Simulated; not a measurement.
The cell below belongs to a search over invented structures; it isn't taken from experiment.

Input and command of a plane-wave DFT calculation:

```yaml
crystal:
  lattice:
    - [2.2343361454, -3.8063061184, -0.0590680389]
    - [2.3440263257, 3.8697311346, 0.0487435464]
    - [-0.020613781, 0.1244649916, 8.7575117004]
  atoms:
    - { symbol: Cr, position: [-0.0158082384, -0.0052213977, 0.5071778848] }
    - { symbol: Si, position: [0.6617439199, 0.3198318735, 0.0051546496] }
    - { symbol: Si, position: [0.1696807118, 0.8577060143, 0.2756554062] }
    - { symbol: Si, position: [0.6578747007, 0.3428227371, 0.5067127955] }
    - { symbol: Si, position: [0.2008224036, 0.8509101379, 0.7454446523] }
    - { symbol: Si, position: [0.3480000675, 0.7007401179, -0.0103864221] }
    - { symbol: Si, position: [0.8019422797, 0.1029401449, 0.2449765145] }
    - { symbol: Si, position: [0.3395671196, 0.6644897944, 0.500137117] }
    - { symbol: Si, position: [0.8526651983, 0.170168055, 0.7415989684] }
    - { symbol: Mo, position: [0.006998923, 0.053594739, -0.0040253318] }
    - { symbol: Mo, position: [0.4834663274, 0.4165098981, 0.2388368736] }
    - { symbol: Mo, position: [0.4930465869, 0.5255078858, 0.7487168922] }
basis:
  ecutwfc: 420
kpoints:
  mp_grid: { grid: [6, 6, 4] }
hamiltonian:
  xc: pbe
scf:
  occupations: { method: gaussian, width: 0.2 }
  lower_state_search: "off"
output:
  forces: true
  stress: true
  eigenvalues: true
relax:
  adjacent_minimum: "off"
  f_tol: 0.025
  max_steps: 60
  cell: { stress_tol: 0.25 }
```

```bash
dft run input.yaml --threads 4 --pin off --max-ram 8192MiB --backend cpu --events-out ev --progress --plain --runs-dir out
```

Processor: Intel(R) Xeon(R) Processor @ 2.50GHz (Skylake/Cascade Lake), 4 threads, on a host shared with other jobs.

How long does it run, and how much memory does it take?

About 3 min, peak memory 0.91 GiB. It solves 56 bands at 76 k points (after reduction by symmetry) with about 3073 plane waves (on the last cell), in 39 SCF iterations over 6 ionic steps.
